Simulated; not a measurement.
Theory: DFT PBE, scalar-relativistic, plane waves, PAW. All cells share a 420 eV cutoff and Γ-centred k meshes spaced at most about 0.3 Å⁻¹ (2π included). No spin polarisation.

All energies are static (0 K, no zero-point motion).

Two relaxed structures of Zn3CdTe4:

A. Space group P-4m2 (No. 115), tetragonal, a = 4.441 Å, c = 12.615 Å. Around Zn on a site of symmetry 2mm lie 4 Te at 2.68–2.69 Å; Zn on a site of symmetry -4m2 has 4 Te at 2.69 Å; Cd has 4 Te at 2.84 Å; Te on its first site has 4 Zn at 2.69 Å; Te on its second site has 2 Zn at 2.68 Å and 2 Cd at 2.84 Å.

B. Space group Pmm2 (No. 25), orthorhombic, a = 4.438 Å, b = 8.899 Å, c = 6.294 Å. Around Zn on a site of symmetry m lie 4 Te at 2.69 Å; Zn on a site of symmetry mm2 has 4 Te at 2.67–2.70 Å; Cd has 4 Te at 2.83–2.84 Å; Te on a site of symmetry m is surrounded by 3 Zn at 2.67–2.69 Å and 1 Cd at 2.84 Å; Te on a site of symmetry mm2 has 4 Zn at 2.69–2.70 Å; 1 more site not described.

Problem. Which placement of the atoms is lower in energy, and by how much?

Solution. They are level within the accuracy (1 meV/atom apart, with B the lower in these runs). The two share one framework of sites and differ in which element sits where. A has Zn and Cd ordered on zinc blende sites, space group P-4m2 (No. 115), 31.1 Å³/atom and a gap of 0.88 eV on its mesh; B has Zn and Cd ordered on zinc blende sites, space group Pmm2 (No. 25), 31.1 Å³/atom and a gap of 0.87 eV. Counting Te atoms around Cd and Zn (those within 1.25 times the shortest such distance or 1.15 times the sum of covalent radii, 1.27 where that leaves under three), A and B both have Zn 4, Cd 4. Both come from invented guesses. Shaken at random and relaxed again, A came back. Shaken at random and relaxed again, B came back. Checks on A: phonons real on a 2×2×1 q mesh, imaginary between its points (to 13i cm⁻¹, which can come from the interpolation). Checks on B: phonons real on a 2×1×1 q mesh, imaginary between its points (to 8i cm⁻¹, which can come from the interpolation).

Spin–orbit coupling, which can matter for Te, is left out. Kohn–Sham gaps at this level usually fall short of measured ones. The missing spin–orbit coupling can work the other way here.
